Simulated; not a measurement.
# What DFT gives for VN

```
V N
1.0
     0.00000    2.09995    2.09995
     2.09995    0.00000    2.09995
     2.09995    2.09995    0.00000
V N
1 1
Direct
  0.00000 0.00000 0.00000
  0.50000 0.50000 0.50000
```

Method: PBE, with U_eff = 1.79 eV on atom 1 d (all-electron-ortho-atomic projectors), collinear spin; PAW, plane waves to 420 eV, 10×10×10 Γ-centred mesh, gaussian occupations (width 0.0127 eV), atoms fixed.

Magnetic state (reached from a saved solution, and it need not be the lowest): V1 up.

**Electronic structure.** It is a metal, with about 1.6 states/eV a cell as the mean within 0.25 eV of the Fermi level, mostly V d (86 %) and N p (12 %).
**Stress.** The pressure is 1.7 GPa (compression positive), so with the atoms held at these fractions the cell would first expand. The principal stresses -8.4, 6.8, 6.8 GPa differ, so its shape would change too.
**Charges.** Bader charges in e: V +1.64, N -1.64. In the mean V gives up most and N takes most.
**Moments.** V1 +1.61 μB of spin moment in Bader basins; net size 1.68 μB a cell.

Origin: a known structure type with other elements, at an estimated volume, so it need not be a known compound. Caveats: another magnetic order, which this cell may not hold, can open a gap.

Time and hardware: the run behind this (2 atoms in its input) took 2.7 min on one thread (processor not recorded). The program was a development build.
